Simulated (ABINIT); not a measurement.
Crystal: HfGe.

```xyz
2
Lattice="3.2197 0.0000 0.0000 0.0000 3.2197 0.0000 0.0000 0.0000 4.1084" Properties=species:S:1:pos:R:3 pbc="T T T"
Hf    1.6098    1.6098    0.0000
Ge    0.0000    0.0000    0.0000
```

The cell was built by a generator and needn't be a form met in nature.

```yaml
Program: ABINIT 10.8.3 (patched build)
Task: single point
Functional: PBE
Potentials_or_basis: JTH PAW PBE v2.0
Cutoff: 599 eV
k_mesh: 8 × 8 × 7
Occupations: fermi-dirac, width 0.05 eV
Spin: no spin polarisation
```

On this cell: pressure 61.0 GPa; largest force under 0.003 eV/Å; band gap on the k mesh none (metal or under the smearing width).

The same run follows on a disturbed copy (atoms moved at random, drawn with an rms of 0.05 Å):

```xyz
2
Lattice="3.2197 0.0000 0.0000 0.0000 3.2197 0.0000 0.0000 0.0000 4.1084" Properties=species:S:1:pos:R:3 pbc="T T T"
Hf    1.6173    1.6301    0.0639
Ge    0.0365    0.0373    0.0258
```

Task: What changes?

Result: The energy (extrapolated to zero smearing) moves by +7.6 meV/atom; pressure 61.0 GPa; largest force 1.427 eV/Å; band gap on the k mesh none (metal or under the smearing width).

Forces in eV/Å, atoms in the order of the input:
```
Hf   1.177  0.694  0.411
Ge  -1.177 -0.694 -0.411
```

Stress tensor (GPa, compression positive):
```
92.56  0.31  0.17
 0.31 92.72  0.10
 0.17  0.10 -2.14
```

Caveats: the atomic spheres overlap; the pressure on the cell as given is tens of GPa (some runs); the cell as given lies far from equilibrium (some runs).

Of two timed runs behind this (PBE single point; inputs of 2 atoms), the shorter took 44 s of wall time and the longer 2.6 min, on one thread of Intel Xeon Platinum 8488C (Sapphire Rapids). Launch command: `abinit run.abi > log 2>&1`. The hosts were shared with other jobs.
